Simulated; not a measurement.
**LaSc3N4 (ordering on wurtzite) by several functionals**

All numbers come from an electronic-structure code. No magnetic order. The prototype was imposed, so other structures may be more stable.

Structure: LaSc3N4, ordered on the wurtzite lattice (P3m1) with 8 atoms a cell (it has left that coordination), at its r2SCAN minimum. Sc has 4 N at 2.06–2.20 Å; Sc has 5 N at 2.11–2.38 Å; Sc has 5 N at 2.08–2.41 Å; La has 3 N at 2.27 Å; N has 5 Sc at 2.06–2.38 Å; N has 1 Sc at 2.11 Å and 3 La at 2.27 Å; N has 4 Sc at 2.08–2.19 Å; N has 4 Sc at 2.20–2.41 Å.

Space group P3m1 (No. 156). a = 3.792 Å, b = 3.792 Å, c = 10.099 Å, α = 90.00°, β = 90.00°, γ = 120.00°
```json
{"atom": "Sc", "site": "1b", "symmetry": "3m.", "x": "0.3333", "y": "0.6667", "z": "0.0168"}
{"atom": "Sc", "site": "1b", "symmetry": "3m.", "x": "0.3333", "y": "0.6667", "z": "0.4557"}
{"atom": "Sc", "site": "1c", "symmetry": "3m.", "x": "0.6667", "y": "0.3333", "z": "0.2338"}
{"atom": "La", "site": "1c", "symmetry": "3m.", "x": "0.6667", "y": "0.3333", "z": "0.7232"}
{"atom": "N", "site": "1b", "symmetry": "3m.", "x": "0.3333", "y": "0.6667", "z": "0.2203"}
{"atom": "N", "site": "1b", "symmetry": "3m.", "x": "0.3333", "y": "0.6667", "z": "0.6649"}
{"atom": "N", "site": "1c", "symmetry": "3m.", "x": "0.6667", "y": "0.3333", "z": "0.4401"}
{"atom": "N", "site": "1c", "symmetry": "3m.", "x": "0.6667", "y": "0.3333", "z": "0.9953"}
```

Relaxed lattice by functional, symmetry kept:
```
functional   k mesh  a (Å)   c (Å)  volume (Å³/atom)
       PBE  12×12×2  3.805  10.118             15.86
    r2SCAN  12×12×2  3.792  10.099             15.72
```

Band edges at fixed r2SCAN geometry:
```tsv
level	k mesh	gap (eV)	kind	edges	least direct gap (eV)
PBE	12×12×4	2.05	indirect	M → K	2.19
PBE+SOC	12×12×4	2.01	indirect	L–H (0.50) → K	2.11
r2SCAN	12×12×4	2.33	indirect	M → K	2.47
HSE06	6×6×2	3.03	indirect	M → K	3.17
PBE0	6×6×2	3.73	indirect	M → K	3.88
```
PBE: smearing of 0.02 eV; the others have fixed occupations.
Wave cutoffs: 420 eV, 500 eV (r2SCAN).

The HSE06 gap is indirect, 3.03 eV (M to K), below the direct gap of 3.17 eV at H. Spin-orbit coupling changes the PBE gap by -0.04 eV, to 2.01 eV.

r2SCAN covers 28 % of the step from PBE to HSE06, while HSE06 needs about 6 times r2SCAN's cost (on a coarser mesh). For gaps to 0.1 eV, spin-orbit coupling (up to 0.08 eV here) is at the margin. All these functionals give a gap of the same kind, indirect.

Only the levels marked +SOC include spin-orbit coupling.

The meshes of the hybrids are coarse, so their gaps aren't converged to the digits shown.

Time and hardware: 7 timed runs behind this (inputs of 8 atoms) needed 18 s to 2.7 min of wall time each (median 1.8 min), on 4 threads of Arm Neoverse V1. Among them: PBE band structure, 18 s; r2SCAN single point, 25 s; r2SCAN relaxation, 61 s; PBE relaxation, 1.8 min; HSE06 single point, 2.6 min; PBE0 single point, 2.7 min. Launch command: `dft run input.yaml --threads 4 --pin off --max-ram 6451MiB --backend cpu --events-out ev --progress --plain --runs-dir out`. Each time covers all that its run computed. The hosts were shared with other jobs. The program was a development build.
